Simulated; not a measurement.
The cell below belongs to a search over invented structures; it isn't taken from experiment.

Input and command of a plane-wave DFT calculation:

```yaml
crystal:
  lattice:
    - [5.0737083119, 0.0, 0.0083122159]
    - [0.0, 2.9150362705, 0.0]
    - [-0.1025801644, 0.0, 9.2753765075]
  atoms:
    - { symbol: Al, position: [0.8321669601, 0.0, 0.2730029057] }
    - { symbol: Al, position: [0.3297505432, 0.5, 0.2780094908] }
    - { symbol: Al, position: [0.6701328299, 0.5, 0.552064697] }
    - { symbol: Al, position: [0.1663587712, 0.0, 0.5575507757] }
    - { symbol: Ru, position: [0.4745276631, 0.0, 0.9948943094] }
    - { symbol: Ru, position: [0.0145213604, 0.5, 0.9898235111] }
    - { symbol: Ru, position: [0.8119298714, 0.0, 0.7910904045] }
    - { symbol: Ru, position: [0.3707046841, 0.5, 0.7838941619] }
    - { symbol: "N", position: [0.4957811266, 0.0, 0.2114459637] }
    - { symbol: "N", position: [0.9986582625, 0.5, 0.2069400424] }
    - { symbol: "N", position: [0.8364694513, 0.0, 0.4765832371] }
    - { symbol: "N", position: [0.3323318092, 0.5, 0.480700501] }
basis:
  ecutwfc: 420
kpoints:
  mp_grid: { grid: [6, 10, 4] }
hamiltonian:
  xc: pbe
scf:
  occupations: { method: gaussian, width: 0.1 }
output:
  forces: true
  stress: true
  eigenvalues: true
relax:
  adjacent_minimum: "off"
  f_tol: 0.01
  max_steps: 30
  cell: { stress_tol: 0.1, fix: [volume] }
```

```bash
dft run input.yaml --threads 1 --pin off --max-ram 2560MiB --backend cpu --events-out ev --progress --plain --runs-dir out
```

Processor: Intel(R) Xeon(R) Platinum 8375C CPU @ 2.90GHz (Ice Lake), 1 thread, on a host shared with other jobs.

Question: Estimate time, memory and problem size.

Answer: About 6.7 min, peak memory 0.75 GiB. It solves 60 bands at 84 k points (after reduction by symmetry) with about 2691 plane waves, in 62 SCF iterations over 9 ionic steps.
